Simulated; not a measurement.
The calculation used DFT PBE, scalar-relativistic, plane waves, PAW, and for the lanthanide a 4f-in-core norm-conserving potential. All cells share a 690 eV cutoff and Γ-centred k meshes spaced about 0.3 Å⁻¹ or finer (0.25 for metals, 2π included). No spin polarisation.

These are static total energies at zero pressure.

Two relaxed structures of TbGa2O3:

A.

Space group P-3m1 (No. 164). a = 3.981 Å, b = 3.981 Å, c = 6.439 Å, α = 90.00°, β = 90.00°, γ = 120.00°
```tsv
atom	site	symmetry	x	y	z
Tb	1a	-3m.	0.0000	0.0000	0.0000
Ga	2d	3m.	0.6667	0.3333	0.4162
O	2d	3m.	0.6667	0.3333	0.1235
O	1b	-3m.	0.0000	0.0000	0.5000
```

B.

Space group R-3m:H (No. 166). a = 6.040 Å, b = 6.040 Å, c = 8.693 Å, α = 90.00°, β = 90.00°, γ = 120.00°
```
atom  site  symmetry       x       y       z
  Tb    3a       -3m  0.0000  0.0000  0.0000
  Ga    6c        3m  0.3333  0.6667  0.3366
   O    9d      .2/m  0.8333  0.1667  0.1667
```

Question: Which form is favoured at zero pressure, and by what margin per atom?

Answer: B is lower, by 55 meV/atom. A has space group P-3m1 (No. 164), 14.7 Å³/atom and no gap on its mesh; B has space group R-3m (No. 166), 15.3 Å³/atom and no gap. Counting O atoms around Ga and Tb (those within 1.25 times the shortest such distance or 1.15 times the sum of covalent radii, 1.27 where that leaves under three; a plus sign parts nearer from farther groups; the shortest distance is added where it exceeds 1.18 times the sum of covalent radii), A has Tb 6, Ga 1+3 and B has Tb 6, Ga 3 from 2.2 Å. The lower one is the more open, so pressure narrows the difference. In A, Tb is surrounded by 6 O at 2.43 Å; Ga has 1 O at 1.88 Å and 3 O at 2.36 Å; O on a site of symmetry 3m has 1 Ga at 1.88 Å and 3 Tb at 2.43 Å; 1 more site not described. In B, Tb has 6 O at 2.27 Å and 2 Ga at 2.87 Å; Ga is surrounded by 3 O at 2.25 Å and 1 Tb at 2.87 Å; around O lie 2 Ga at 2.25 Å and 2 Tb at 2.27 Å. Both come from trial cells of a structure search, whose lowest cell (P4/mmm, 14.3 Å³/atom) lies 49 meV/atom below the lower of the two.

In P-3m1, R-3m an odd number of valence electrons (the lanthanide is held trivalent, its 4f shell in the core) allows no gap without spin; another valence of the lanthanide, a larger cell or a magnetic state could open one. Cells relaxed within their symmetry can be saddle points. Some candidate types were left out of the draw beforehand, so a known form may be missing.

The lanthanide is trivalent by construction, without f bands, f moments or other valences.

Cost: 3 of the runs behind this (PBE cell relaxation; inputs of 6 atoms) needed 40 s to 2.1 min of wall time each, on one thread of Intel Xeon 6975P-C (Granite Rapids). Launch command: `dft run input.yaml --threads 1 --pin off --max-ram 2816MiB --backend cpu --events-out ev --progress --plain --runs-dir out`. The hosts were shared, and the program was a development build.
